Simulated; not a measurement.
Level of theory: DFT PBE, scalar-relativistic, plane waves, PAW. Settings: cutoff 420 eV, Γ-centred meshes spaced at most about 0.3 Å⁻¹, and about 0.25 Å⁻¹ or finer for metals (2π included), Gaussian smearing. No spin polarisation.

Temperature and zero-point effects are left out.

Compare these two cells of Ga3As2N, each relaxed at this level.

A.

Space group P-3m1 (No. 164). a = 3.437 Å, b = 3.437 Å, c = 9.490 Å, α = 90.00°, β = 90.00°, γ = 120.00°
```
atom  site  symmetry       x       y       z
  Ga    1b      -3m.  0.0000  0.0000  0.5000
  Ga    2d       3m.  0.3333  0.6667  0.1228
  As    2d       3m.  0.3333  0.6667  0.6789
   N    1a      -3m.  0.0000  0.0000  0.0000
```

B.

Space group I4/mmm (No. 139). a = 3.595 Å, b = 3.595 Å, c = 16.430 Å, α = 90.00°, β = 90.00°, γ = 90.00°
```
atom  site  symmetry       x       y       z
  Ga    2a     4/mmm  0.0000  0.0000  0.0000
  Ga    4e       4mm  0.5000  0.5000  0.1178
  As    4e       4mm  0.5000  0.5000  0.3414
   N    2b     4/mmm  0.5000  0.5000  0.0000
```

Task: Which is lower in energy, and by how much?

Result: B is lower, by 47 meV/atom. A has As and N ordered on rock salt sites, space group P-3m1 (No. 164), 16.2 Å³/atom and no gap on its mesh; B has As and N ordered on rock salt sites, space group I4/mmm (No. 139), 17.7 Å³/atom and no gap. The shortest distance is 2.30 Å (Ga–N) in A and 1.93 Å (Ga–N) in B. Even the lower one lies +0.16 eV/atom against the reference forms of the elements (uncorrected), so neither is stable at this level. In A, around Ga on a site of symmetry -3m lie 6 As at 2.61 Å; As is surrounded by 6 Ga at 2.61–2.74 Å; N has 6 Ga at 2.30 Å; 1 more site not described. In B, Ga on a site of symmetry 4/mmm has 4 N at 2.54 Å and 2 As at 2.61 Å; As has 5 Ga at 2.61–2.63 Å; N has 2 Ga at 1.93 Å and 4 Ga at 2.54 Å; 1 more site not described. Both come from invented guesses.

No dispersion correction is applied, so the spacing and binding between layers, chains or molecules are poorly described (I4/mmm), and this can change margins and order among such cells. Cells relaxed within their symmetry can be saddle points.
